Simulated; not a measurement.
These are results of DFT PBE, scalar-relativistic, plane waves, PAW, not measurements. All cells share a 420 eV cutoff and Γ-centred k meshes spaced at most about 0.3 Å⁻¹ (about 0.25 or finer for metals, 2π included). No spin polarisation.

Each guess is relaxed in cell and atoms at zero pressure, on a coarse mesh first where it starts far from rest and then on a converged one. The steps can't lower the symmetry of the start, but it can rise. Energies are static (0 K, no zero-point motion).

Two unrelaxed guesses for Hf2ZrTe6:

A.

```xyz
9
Lattice="3.8620 0.0000 0.0000 -1.9310 3.3445 0.0000 0.0000 0.0000 20.4077" Properties=species:S:1:pos:R:3 pbc="T T T"
Zr    0.0000    0.0000   10.2039
Hf    0.0000    0.0000   17.0064
Hf    0.0000    0.0000    3.4014
Te    0.0000    2.2297   18.6888
Te    0.0000    2.2297    5.0836
Te    0.0000    2.2297   11.8861
Te    1.9310    1.1148    1.7189
Te    1.9310    1.1148    8.5217
Te    1.9310    1.1148   15.3242
```

B.

```xyz
9
Lattice="3.8620 0.0000 0.0000 -1.9310 3.3445 0.0000 0.0000 0.0000 20.4077" Properties=species:S:1:pos:R:3 pbc="T T T"
Zr    0.0000    0.0000    0.0000
Hf    0.0000    0.0000    6.8025
Hf    0.0000    0.0000   13.6052
Te    0.0000    2.2297    1.6822
Te    0.0000    2.2297    8.4849
Te    0.0000    2.2297   15.2874
Te    1.9310    1.1148    5.1203
Te    1.9310    1.1148   11.9228
Te    1.9310    1.1148   18.7255
```

**Question.** Do they relax into the same structure? If not, which is lower?

**Answer.** Yes. Both fall into one structure. A: P-3m1 at 29.3 Å³/atom → P-3m1 at 32.6 Å³/atom; B: P-3m1 at 29.3 Å³/atom → P-3m1 at 32.6 Å³/atom. Conventional cell: a = 3.975 Å, c = 21.469 Å. Around Zr lie 6 Te at 2.92 Å; Hf is surrounded by 6 Te at 2.90 Å; around Te on its first site lie 3 Zr at 2.92 Å; Te on its second site is surrounded by 3 Hf at 2.90 Å; 1 more site not described.

```cif
data_structure
_symmetry_space_group_name_H-M 'P-3m1'
_symmetry_Int_Tables_number 164
_cell_length_a 3.9749
_cell_length_b 3.9749
_cell_length_c 21.4691
_cell_angle_alpha 90.000
_cell_angle_beta 90.000
_cell_angle_gamma 120.000
_cell_volume 293.76
loop_
_atom_site_label
_atom_site_type_symbol
_atom_site_symmetry_multiplicity
_atom_site_Wyckoff_symbol
_atom_site_fract_x
_atom_site_fract_y
_atom_site_fract_z
_atom_site_occupancy
Zr1 Zr 1 a 0.00000 0.00000 0.00000 1
Hf1 Hf 2 c 0.00000 0.00000 0.33208 1
Te1 Te 2 d 0.33333 0.66667 0.08386 1
Te2 Te 2 d 0.33333 0.66667 0.41473 1
Te3 Te 2 d 0.33333 0.66667 0.75050 1
```

Ends held by symmetry can be saddle points. This end isn't the lowest form computed: that has Zr and Hf ordered on cadmium iodide sites, space group R-3 (No. 148) and lies 0 meV/atom below it. Weakly bound directions are ill-defined at this level, which has no dispersion term. Spin–orbit coupling, which can matter for Hf and Te, is left out. Some structure types and database cells were kept out of the candidates from the start, so a known form may be missing.
